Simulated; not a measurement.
Cu Kα1 powder pattern (kinematic, no thermal factors).
2θ (°) (relative intensity): 10.40 (88), 20.90 (22), 28.72 (69), 30.62 (10), 31.57 (4), 35.79 (100), 42.53 (6), 43.20 (42), 50.88 (27), 52.09 (9), 52.13 (6), 53.92 (7), 55.59 (10), 59.48 (9), 60.57 (1), 61.13 (4), 62.24 (14), 63.76 (18), 68.42 (8), 68.91 (10), 75.83 (2), 77.31 (14), 82.03 (7), 82.97 (1), 84.45 (6), 85.82 (16), 85.92 (9)

The pattern is computed from a structure relaxed with the program, DFT PBE, scalar-relativistic, plane waves, PAW. Collinear spin, ending at 2.0 μB a primitive cell. Its elements are Mo, Te, V.

Task: Give the structure.

Result: V₂Te₆Mo.
Space group P-6m2 (No. 187). a = 3.586 Å, b = 3.586 Å, c = 25.484 Å, α = 90.00°, β = 90.00°, γ = 120.00°
```json
{"atom": "V", "site": "2g", "symmetry": "3m.", "x": "0.0000", "y": "0.0000", "z": "0.3350"}
{"atom": "Te", "site": "2h", "symmetry": "3m.", "x": "0.3333", "y": "0.6667", "z": "0.2661"}
{"atom": "Te", "site": "2h", "symmetry": "3m.", "x": "0.3333", "y": "0.6667", "z": "0.5960"}
{"atom": "Te", "site": "2h", "symmetry": "3m.", "x": "0.3333", "y": "0.6667", "z": "0.9295"}
{"atom": "Mo", "site": "1a", "symmetry": "-6m2", "x": "0.0000", "y": "0.0000", "z": "0.0000"}
```

A pattern alone doesn't exclude other cells with like lines; this is the one computed.

The structure comes from a generated guess; another structure or a mixture of phases may lie lower. No dispersion correction is applied, so the spacing between layers, chains or molecules is poorly fixed.

Of two of the runs behind this (inputs of 9 atoms), the shorter took 5.9 min of wall time and the longer 13 min, on 4 threads of Intel Xeon at 2.5 GHz (Skylake/Cascade Lake). Among them: PBE cell relaxation, 13 min. Launch command: `dft run input.yaml --threads 4 --pin off --max-ram 8192MiB --backend cpu --events-out ev --progress --plain --runs-dir out`. The hosts were shared with other jobs. The program was a development build.
